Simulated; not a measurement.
Theory: DFT PBE, scalar-relativistic, plane waves, PAW. Settings: cutoff 420 eV, Γ-centred meshes spaced at most about 0.3 Å⁻¹ (2π included), Gaussian smearing. No spin polarisation.

Temperature and zero-point effects are left out.

Compare these two cells of Al₂GaP₃, each relaxed at this level.

A.

```
CELL_PARAMETERS angstrom
3.89485 0.00000 0.00000
-1.94743 3.37304 0.00000
0.00000 0.00000 9.53774
ATOMIC_POSITIONS crystal
Al 0.33333 0.66667 0.33315
Al 0.66667 0.33333 0.66654
Ga 0.00000 0.00000 0.00014
P 0.00000 0.00000 0.25054
P 0.66667 0.33333 0.91618
P 0.33333 0.66667 0.58345
```

B.

```
CELL_PARAMETERS angstrom
-1.94794 1.94794 8.25606
1.94794 -1.94794 8.25606
1.94794 1.94794 -8.25606
ATOMIC_POSITIONS crystal
Al 0.33333 0.33333 0.00000
Al 0.66667 0.66667 0.00000
Ga 0.00000 0.00000 0.00000
P 0.91631 0.41631 0.50000
P 0.58369 0.08369 0.50000
P 0.25000 0.75000 0.50000
```

Question: Which placement of the atoms is lower in energy, and by how much?

Answer: They are level within the accuracy (under 1 meV/atom apart). The two share one framework of sites and differ in which element sits where. A has Al and Ga ordered on zinc blende sites, space group P3m1 (No. 156), 20.9 Å³/atom and a gap of 1.61 eV on its mesh; B has Al and Ga ordered on zinc blende sites, space group I-4m2 (No. 119), 20.9 Å³/atom and a gap of 1.64 eV. Counting P atoms around Al and Ga (those within 1.25 times the shortest such distance or 1.15 times the sum of covalent radii), A and B both have Al 4, Ga 4. Both come from invented guesses. Shaken at random and relaxed again, B came back. Checks on A: no imaginary mode on a 2×2×1 q mesh.

Kohn–Sham gaps at this level usually fall short of measured ones. Cells without such a test can be saddle points.
